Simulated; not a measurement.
The calculation used DFT PBE, scalar-relativistic, plane waves, PAW. All cells share a 420 eV cutoff and Γ-centred k meshes spaced at most about 0.3 Å⁻¹ (2π included). No spin polarisation.

Each guess is relaxed in cell and atoms at zero pressure, on a coarse mesh first where it starts far from rest and then on a converged one. The steps can't lower the symmetry of the start, but it can rise. Energies are static (0 K, no zero-point motion).

Two unrelaxed guesses for Zn₅CdO₆:

A.

```
Zn Cd O
1.0
     3.29423    0.00000    0.00000
     0.00000    3.29423    0.00000
     0.00000    0.00000   13.97623
Zn Cd O
5 1 6
Cartesian
  0.0000 0.0000 9.3175
  1.6471 1.6471 11.6468
  1.6471 1.6471 2.3294
  0.0000 0.0000 4.6587
  1.6471 1.6471 6.9881
  0.0000 0.0000 0.0000
  1.6471 0.0000 10.4822
  0.0000 1.6471 12.8116
  1.6471 0.0000 1.1646
  0.0000 1.6471 3.4941
  1.6471 0.0000 5.8235
  0.0000 1.6471 8.1528
```

B.

```
Zn Cd O
1.0
     3.29423    0.00000    0.00000
    -1.64711    2.85289    0.00000
     0.00000    0.00000   16.13836
Zn Cd O
5 1 6
Cartesian
  0.0000 1.9019 13.4486
  1.6471 0.9510 10.7590
  0.0000 0.0000 8.0692
  0.0000 1.9019 5.3794
  1.6471 0.9510 2.6898
  0.0000 0.0000 0.0000
  1.6471 0.9510 14.7936
  0.0000 0.0000 12.1038
  0.0000 1.9019 9.4140
  1.6471 0.9510 6.7244
  0.0000 0.0000 4.0346
  0.0000 1.9019 1.3448
```

**Question.** Where do they end, and which end is lower?

**Answer.** A ends lower, by 128 meV/atom. A: P-4m2 at 12.6 Å³/atom → P-4m2 at 13.0 Å³/atom; B: P-3m1 at 12.6 Å³/atom → P-3m1 at 10.7 Å³/atom. Counting O atoms around Cd and Zn (those within 1.25 times the shortest such distance or 1.15 times the sum of covalent radii, 1.27 where that leaves under three), the end of A has Zn 4, Cd 4 and the end of B has Zn 6, Cd 6. End of A. Conventional cell: a = 3.313 Å, c = 14.194 Å. Around Zn on a site of symmetry 2mm lie 4 O at 2.00–2.01 Å; around Cd lie 4 O at 2.21 Å; around O on its first site lie 4 Zn at 2.00–2.01 Å; 4 more sites not described. End of B. Conventional cell: a = 3.107 Å, c = 15.327 Å. Zn on a site of symmetry -3m is surrounded by 6 O at 2.18 Å; Cd has 6 O at 2.35 Å; O on its first site is surrounded by 6 Zn at 2.18 Å; 4 more sites not described.

Ends held by symmetry can be saddle points.
